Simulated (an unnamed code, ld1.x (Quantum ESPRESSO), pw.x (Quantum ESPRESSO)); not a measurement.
**germanium (Ge): does the RRKJ potential hold in the solid?**

```
Element                 : germanium
Generator               : ld1.x (Quantum ESPRESSO) 7.5
Type                    : norm-conserving RRKJ (Kleinman–Bylander form)
Functional              : PBE
Relativity              : scalar-relativistic
Frozen core             : [Ar] 3d10
Valence charge          : 4
Reference configuration : 4s2 4p0 (charge +2)
Partial waves           : 4s (bound): rc 1.55 bohr; 4p (bound, empty): rc 2.00 bohr; 4d channel at 0.15 Ry: rc 1.75 bohr
Local potential         : all-electron potential smoothed inside 1.65 bohr (lloc = -1)
Core correction         : Bessel-smoothed model core, default radius (core density twice the valence density)
rho0                    : 0.01
```

Atomic tests: cutoffs needed: 40 Ry and 60 Ry (the cutoffs (Ry, on a coarse ladder) from which the occupation-weighted sum of valence levels, in a spherical-Bessel basis at the reference potential, stays within 10 and 1 mRy of its value at 400 Ry); ghost test: no extra level below or beside the all-electron valence levels (s, p, d, f tested) (spherical-Bessel basis up to 400 Ry, 20 bohr box); largest excitation error: -85 meV (all-electron minus pseudo) for 4s1 4p0, out of 7 test configurations.

Crystal test: bcc Ge in pw.x 7.5, no spin, 14³ k-points, Fermi–Dirac smearing 0.01 Ry, cutoffs 75/300 Ry. The reference is all-electron LAPW (unnamed code) with the same functional, mesh and smearing; V0 and B0 come from Birch–Murnaghan fits to the pressures at five volumes. Errors are pseudo minus all-electron; Δ is the rms difference of the E(V) curves that follow from these fits, minima aligned, over ±6 % about the mean V0. Mesh and smearing are coarse, so the numbers serve the comparison and aren't converged zero-temperature values; the lattice is a test structure that the element need not adopt.

```tsv
V (Å³/atom)	P all-electron (GPa)	P pseudo (GPa)
18.392	3.30	0.21
18.876	1.36	-1.45
19.360	-0.33	-2.89
19.844	-1.80	-4.14
20.328	-3.08	-5.23
```

All-electron: a0 = 3.377 Å (V0 = 19.26 Å³/atom), B0 = 64.5 GPa.

Pseudopotential: mean pressure error (GPa): -2.59; a0 (Å): 3.329; a0 error (%): -1.43; B0 error (%): +3.6; Δ (meV/atom): 11.7. This is a poor potential for the solid.

Task: At the middle volume, how do free energy and pressure move when the wave cutoff is lowered (ecutrho kept at four times it)?

Result:

```tsv
cutoff (Ry)	shift of F (meV/atom)	shift of P (GPa)
34	+138.4	-1.97
45	+43.3	-1.23
60	+5.6	-0.25
```

Input at the middle volume:

```
&control
  calculation='scf', prefix='x', pseudo_dir='./', outdir='./tmp', tstress=.true., disk_io='low'
/
&system
  ibrav=0, nat=1, ntyp=1, ecutwfc=75, ecutrho=300, nbnd=9,
  occupations='smearing', smearing='fd', degauss=0.01
/
&electrons
  conv_thr=1e-09, mixing_beta=0.4, electron_maxstep=70
/
ATOMIC_SPECIES
Ge 1.0 Ge.UPF
CELL_PARAMETERS angstrom
  -1.69153811 1.69153811 1.69153811
  1.69153811 -1.69153811 1.69153811
  1.69153811 1.69153811 -1.69153811
ATOMIC_POSITIONS crystal
Ge 0.0000 0.0000 0.0000
K_POINTS automatic
14 14 14 0 0 0
```

```bash
pw.x < Ge.scf.in > Ge.scf.out
```

Lines of the output:

```
Message from routine setup:
     using ibrav=0 with symmetry is DISCOURAGED, use correct ibrav instead
     lattice parameter (alat)  =       5.5366  a.u.
     unit-cell volume          =     130.6478 (a.u.)^3
     number of electrons       =         4.00
     number of Kohn-Sham states=            9
     kinetic-energy cutoff     =      75.0000  Ry
     charge density cutoff     =     300.0000  Ry
     scf convergence threshold =      1.0E-09
     Exchange-correlation= PBE
     number of k points=   104  Fermi-Dirac smearing, width (Ry)=  0.0100
     iteration #  1     ecut=    75.00 Ry     beta= 0.40
     total energy              =     -21.44421874 Ry
     estimated scf accuracy    <       0.22913237 Ry
     iteration #  2     ecut=    75.00 Ry     beta= 0.40
     total energy              =     -21.41322601 Ry
     estimated scf accuracy    <       0.07159883 Ry
     iteration #  3     ecut=    75.00 Ry     beta= 0.40
     total energy              =     -21.41834394 Ry
     estimated scf accuracy    <       0.00025714 Ry
     iteration #  4     ecut=    75.00 Ry     beta= 0.40
     c_bands:  1 eigenvalues not converged
     c_bands:  1 eigenvalues not converged
     total energy              =     -21.41847362 Ry
     estimated scf accuracy    <       0.00000903 Ry
     iteration #  5     ecut=    75.00 Ry     beta= 0.40
     c_bands:  1 eigenvalues not converged
     total energy              =     -21.41847419 Ry
     estimated scf accuracy    <       0.00000082 Ry
     iteration #  6     ecut=    75.00 Ry     beta= 0.40
     c_bands:  1 eigenvalues not converged
     total energy              =     -21.41847431 Ry
     estimated scf accuracy    <       0.00000006 Ry
     iteration #  7     ecut=    75.00 Ry     beta= 0.40
     total energy              =     -21.41847431 Ry
     estimated scf accuracy    <          1.6E-09 Ry
     iteration #  8     ecut=    75.00 Ry     beta= 0.40
     the Fermi energy is     7.5096 ev
!    total energy              =     -21.41847431 Ry
     estimated scf accuracy    <          6.8E-11 Ry
     smearing contrib. (-TS)   =      -0.00195221 Ry
     The total energy is F=E-TS. E is the sum of the following terms:
     one-electron contribution =       3.85502075 Ry
     hartree contribution      =       0.08242064 Ry
     xc contribution           =     -16.24604263 Ry
     ewald contribution        =      -9.10792087 Ry
     convergence has been achieved in   8 iterations
          total   stress  (Ry/bohr**3)                   (kbar)     P=      -28.92
```

The run at the middle volume (104 k-points, 8 iterations) took about 12 s on one core of a shared host (Neoverse-V1, 32 threads, 247 GiB, load 9).
